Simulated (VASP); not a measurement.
Crystal: CrF2.

```
Cr F
1.0
     2.68209   -1.64417    0.00000
     2.68209    1.64417    0.00000
    -0.00264    0.00000    3.78231
Cr F
1 2
Direct
  0.00000 0.00000 0.00000
  0.68790 0.68790 0.28890
  0.31210 0.31210 0.71110
```

The cell comes from a database or a generator and needn't be the stable form of this composition.

Base run:

```yaml
Program: VASP 6.6.1
Functional: PBE
Potentials_or_basis: VASP PAW PBE potentials, release 64 (Cr_pv, F)
Cutoff: 520 eV
k_mesh: 7 × 7 × 5
Occupations: gaussian, width 0.05 eV
Spin: collinear spin, random start
Starting_moments: "[3.05, 0.0, 0.0] μB"
Hubbard_terms: Cr d U = 2 eV
```

Its results: band gap on the k mesh 0.85 eV, indirect (least direct gap 1.18 eV); pressure 9.7 GPa; largest force 1.360 eV/Å.

Problem. The run is repeated on the same cell with these changes: spin from collinear spin, random start to no spin polarisation; further incar settings from ALGO = Normal; EDIFF = 1e-06 to ALGO = Normal; EDIFF = 1e-06; NBANDS = 20. What comes out?

Solution. Band gap on the k mesh none (metal or under the smearing width); pressure -4.2 GPa; largest force 1.557 eV/Å.

Caveats: forces of over 1 eV/Å show positions far from the minimum, so gaps and moduli don't describe the material at rest; an odd mesh through Γ misses points on the zone boundary, where band edges often lie (some runs); a cell with one magnetic atom can't hold antiferromagnetic order, which such compounds often take (some runs); U without spin polarisation on a metal has little footing (some runs).

Not every run made on this cell is shown here.

Cost: of two timed runs behind this (PBE+U single point; inputs of 3 atoms), the shorter took 37 s of wall time and the longer 38 s, on one MPI rank of AMD EPYC 9R45 (Zen 5). Launch command: `mpirun -np 1 vasp_std > vasp.out`. The hosts were shared with other jobs, which can slow a run.
